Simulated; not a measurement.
In$_{6}$As: computed properties

Method: DFT PBE, scalar-relativistic, plane waves, PAW.

Cutoff 420 eV; k points 6×6×6 on the computed 7-atom cell (Γ-centred); Gaussian smearing, width 0.10 eV; no spin polarisation.

The structure is relaxed at this level of theory with its symmetry kept, and needn't be the ground state of this composition.

```xyz
7
Lattice="3.1881 1.8406 5.4371 -3.1881 1.8406 5.4371 0.0000 -3.6813 5.4371" Properties=species:S:1:pos:R:3 pbc="T T T"
In   -1.9862    0.3321    9.4272
In    0.7055   -1.8861    9.4272
In   -1.2807   -1.5541    6.8839
In   -0.7055    1.8861    6.8839
In    1.9862   -0.3321    6.8839
In    1.2807    1.5541    9.4272
As    0.0000    0.0000    0.0000
```

Formation energy from the elements' standard states (uncorrected)?

+0.014 eV/atom.

Kohn–Sham band gap?

none (metal).

Density of states at the Fermi level?

2.7 states/eV per cell.

Orbital (Löwdin) character within 0.5 eV of the Fermi level?

In 5p 69 %, In 5s 18 %, As 4p 10 %.

Bulk modulus?

31 GPa.

Its pressure derivative?

5.9.

Bader charge by site (e)?

In (6 in the cell) 0.12, As (1 in the cell) -0.74.

The cell was found from a structure generator's guess, not taken from experiment. Löwdin shares on free-atom orbitals overweight diffuse shells.

Wall-clock times with 7 atoms in the input, where recorded: PBE cell relaxation (2 runs), 54 s to 4 min each; PBE single point, 2.8 min. They ran on one thread of Intel Xeon at 2.7 GHz. Launch command: `dft run input.yaml --threads 1 --pin off --max-ram 2560MiB --backend cpu --events-out ev --progress --plain --runs-dir out`. This isn't a like-for-like benchmark. The hosts were shared, and the program was a development build.
